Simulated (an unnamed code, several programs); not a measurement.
Sr2SO, ordered on the rocksalt lattice (R-3m) with 4 atoms a cell, relaxed with r2SCAN in the unnamed code (plane waves, PAW): space group R-3m (No. 166), trigonal; conventional cell a = 3.942 Å, c = 19.569 Å, 21.95 Å³ an atom. O is surrounded by 6 Sr at 2.68 Å; S is surrounded by 6 Sr at 2.93 Å; Sr is surrounded by 3 O at 2.68 Å and 3 S at 2.93 Å. The cell was then scaled with its shape and fractional coordinates held, which makes it stiffer than a relaxed compression. Simulation only: spin-unpolarised, and no claim that this is the phase found in nature.

| V (Å³/atom) | E (meV/atom) |
| --- | --- |
| 20.634 | 18.70 |
| 21.292 | 4.42 |
| 21.951 | 0.00 |
| 23.268 | 15.07 |

Task: Pass a cubic E = c₀ + c₁u + c₂u² + c₃u³, with u = V − 21.786 Å³, through these points.

Result: c₀ = 0.26, c₁ = -3.210, c₂ = 10.148, c₃ = -0.8355 (meV and Å³).

Task: Where is the minimum, and what bulk modulus follows?

Result: dE/du = 0 at u = +0.161, so V₀ = 21.95 Å³. B = V₀ d²E/dV² = 21.95 × (2c₂ + 6c₃u) = 21.95 × 19.488 = 428 meV/Å³, and 1 meV/Å³ is 0.16022 GPa: 69 GPa. A third-order Birch-Murnaghan fit to all five points gives 21.95 Å³ and 68 GPa.

Task: Predict the energy and the pressure at the withheld volume, 22.610 Å³.

Result: With u = +0.824: E ≈ 4.04 meV and P = −dE/dV ≈ -1.89 GPa. The run gives 3.96 meV and, from its stress, -1.88 GPa.

Timing: 5 of the runs behind this (r2SCAN single point; inputs of 4 atoms) took 5 to 5.9 s of wall time each (median 5.2 s), on 2 threads of Arm Neoverse V1. Launch command: `dft run input.yaml --threads 2 --pin off --max-ram 2764MiB --backend cpu --events-out ev --progress --plain --runs-dir out`. The hosts were shared, and the unnamed code was a development build.
